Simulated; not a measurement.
The elements of this relaxed trial crystal are hidden behind letters.

```
lattice vectors (Å)
  -1.9084    1.9084   13.5288
   1.9084   -1.9084   13.5288
   1.9084    1.9084  -13.5288
fractional positions
X 0.7016 0.7016 0.0000
X 0.2984 0.2984 0.0000
Z 0.1026 0.1026 0.0000
Z 0.5000 0.5000 0.0000
Z 0.8974 0.8974 0.0000
Q 0.6037 0.6037 0.0000
Q 0.0000 0.0000 0.0000
Q 0.3963 0.3963 0.0000
Q 0.7971 0.7971 0.0000
Q 0.2029 0.2029 0.0000
```

Method: DFT PBE, scalar-relativistic, plane waves, PAW. The final run on the 10-atom cell used 420 eV, a Γ-centred 10×10×10 mesh, 0.02 eV smearing and no spin polarisation.

```
Space group                                  : I4/mmm (No. 139)
Conventional cell                            : a = 3.817 Å, c = 27.058 Å
Volume per atom                              : 19.71 Å³
Density                                      : 4.60 g/cm³
Energy over the elements                     : −0.875 eV/atom
Gap on the 10×10×10 mesh of the 10-atom cell : 0.73 eV
```

Energies are uncorrected and count from the elements' standard states at the same level.

Q: X is an s-block element of period 3, Z is a d-block element of period 5 and Q is a p-block element of period 3. Which elements are they?

A: X = Mg, Z = Cd, Q = S, so the formula is Mg2Cd3S5. Density times volume gives a mean mass of 4.60 × 19.71/1.6605 = 54.6 u per atom, and this set has 54.6 u. Mg has 6 S at 2.58–2.70 Å; Cd on a site of symmetry 4mm has 6 S at 2.70–2.78 Å; S on a site of symmetry 4mm has 1 Mg at 2.65 Å and 5 Cd at 2.70–2.81 Å; 3 more sites not described. Other sets within the hints have nearly the same mass, so mass alone doesn't settle it; this one was computed.

Kohn–Sham gaps at this level usually fall short of measured ones. A later test with randomly moved atoms came back to the same energy, though modes that don't fit the test's cell weren't probed.

Wall times with 10 atoms in the input, where recorded: PBE single point, 12 s; PBE cell relaxation (2 runs), 65 s to 3 min each. They ran on 4 threads of Intel Xeon at 2.5 GHz (Skylake/Cascade Lake). Launch command: `dft run input.yaml --threads 4 --pin off --max-ram 8192MiB --backend cpu --events-out ev --progress --plain --runs-dir out`. This isn't a like-for-like benchmark. The hosts were shared, so the times are rough. The program was a development build.
